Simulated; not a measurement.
## Ionic part of the dielectric constant of Sn$_{3}$GeO$_{8}$, mode by mode

Method: DFT PBE, scalar-relativistic, plane waves, PAW. Settings: 420 eV plane-wave cutoff, Γ-centred 6×6×6 mesh, fixed occupations. No spin polarisation. Phonons by linear response, acoustic sum rule imposed.

Space group R-3 (No. 148), trigonal, a = 7.097 Å, c = 8.964 Å. Around Sn lie 6 O at 2.06–2.16 Å; Ge has 6 O at 1.95 Å; around O on a site of symmetry 1 lie 1 Ge at 1.95 Å and 2 Sn at 2.13–2.16 Å; around O on a site of symmetry 3 lie 3 Sn at 2.06 Å.

The cell was found from a structure generator's guess, not taken from experiment. Spin–orbit coupling is left out, which matters for heavy elements. The run warned that its linear response isn't converged on this k mesh, so dielectric tensors, Born charges and infrared intensities are rough, and the frequencies may be too.

The primitive cell has V = 130.32 Å³ and ε∞,yy = 6.274. Each polar mode adds Δε = (4.92064×10⁷/V)·S/ν² along y, with S its oscillator strength in e²/amu, ν in cm⁻¹ and V in Å³.

Problem. From these modes, find each Δε and ε0,yy.
```
ν (cm⁻¹)  S_yy (e²/amu)
   88.14          0.285
  164.57         0.0061
  218.79         0.6942
  302.22        0.09142
  419.83          2.001
  603.01         0.0926
  633.96         0.2793
```

Solution.
```csv
ν (cm⁻¹),Δε
88.14,13.85
164.57,0.09
218.79,5.48
302.22,0.38
419.83,4.29
603.01,0.10
633.96,0.26
```

The sum is 24.45, so ε0,yy = 30.72; the run's tensor has 30.71.

Problem. Where do the longitudinal modes lie for a wave vector along y?

Solution. At 115.30, 164.93, 260.06, 308.34, 545.61, 609.28, 671.78 cm⁻¹. The Lyddane–Sachs–Teller product Π(ν_LO/ν_TO)² = 4.89 agrees with ε0/ε∞ = 4.89.

Run time: the PBE phonon run behind this took 60 min of wall time on one thread of Intel Xeon at 2.7 GHz, with a peak memory of 2.1 GiB. The command was `dft run input.yaml --threads 1 --pin off --max-ram 2560MiB --backend cpu --events-out ev --progress --plain --runs-dir out`. The host was shared, and the program was a development build.
